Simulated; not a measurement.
## Ionic part of the dielectric constant of GaO, mode by mode

Level of theory: DFT PBE, scalar-relativistic, plane waves, PAW. Cutoff 420 eV, 12×12×12 k-points (Γ-centred), fixed occupations. No spin polarisation. Phonons by linear response, acoustic sum rule imposed.

The structure is trigonal, space group R3m (No. 160). The conventional cell has a = 3.101 Å, b = 3.101 Å, c = 21.963 Å, α = 90.00°, β = 90.00°, γ = 120.00°. Ga (site symmetry 3m) is surrounded by 3 O at 1.93 Å. Ga (site symmetry 3m) is surrounded by 3 O at 1.93 Å. O (site symmetry 3m) has 3 Ga at 1.93 Å as nearest neighbours. Around O (site symmetry 3m) lie 3 Ga at 1.93 Å.

The cell was built by swapping an element in a database structure (itself possibly hypothetical) and relaxing; it need not be the stable form of this composition. The crystal is built of layers and no dispersion correction was added, so the binding between them is poorly described, and with it their spacing and whatever depends on it.

The primitive cell has V = 60.96 Å³ and ε∞,yy = 5.091. Each polar mode adds Δε = (4.92064×10⁷/V)·S/ν² along y, with S its oscillator strength in e²/amu, ν in cm⁻¹ and V in Å³.

**Question.** From these modes, find each Δε and ε0,yy.
```csv
ν (cm⁻¹),S_yy (e²/amu)
451.5,0.63
452.1,0.2864
```

**Answer.**
| ν (cm⁻¹) | Δε |
| --- | --- |
| 451.5 | 2.49 |
| 452.1 | 1.13 |

The sum is 3.626, so ε0,yy = 8.72; the run's tensor has 8.72.

**Question.** Where do the longitudinal modes lie for a wave vector along y?

**Answer.** At 452, 591 cm⁻¹. The Lyddane–Sachs–Teller product Π(ν_LO/ν_TO)² = 1.71 matches ε0/ε∞ = 1.71.

Cost: 1 run of about 38 core-minutes, on Arm Neoverse V2 (shared hosts).

The lattice adds 3.626 to an in-plane electronic part of 5.091, so electronic polarisation remains the larger share. Polar Ga–O bonds give the modes their strength, while the stiffness of those bonds limits the static response; light oxygen helps keep the frequencies high, but the masses cancel in the total static contribution. Since the two frequencies nearly coincide, the unequal contributions reflect oscillator strength, not softness.

The pair probably derives from in-phase and out-of-phase Ga–O stretching in the two halves of a layer. In an isolated, mirror-symmetric layer only the in-phase motion would carry an in-plane dipole; polar stacking removes the mirror and lets the two mix. With so small a separation, even a weak perturbation can redistribute the strength, so the total is more meaningful than its division between the modes. The longitudinal modes fit this picture: the macroscopic field pushes one collective polar vibration up to 591 cm⁻¹ and leaves a nearly non-polar combination at 452 cm⁻¹. The response along the layer normal involves different displacements and cannot be inferred from these values.
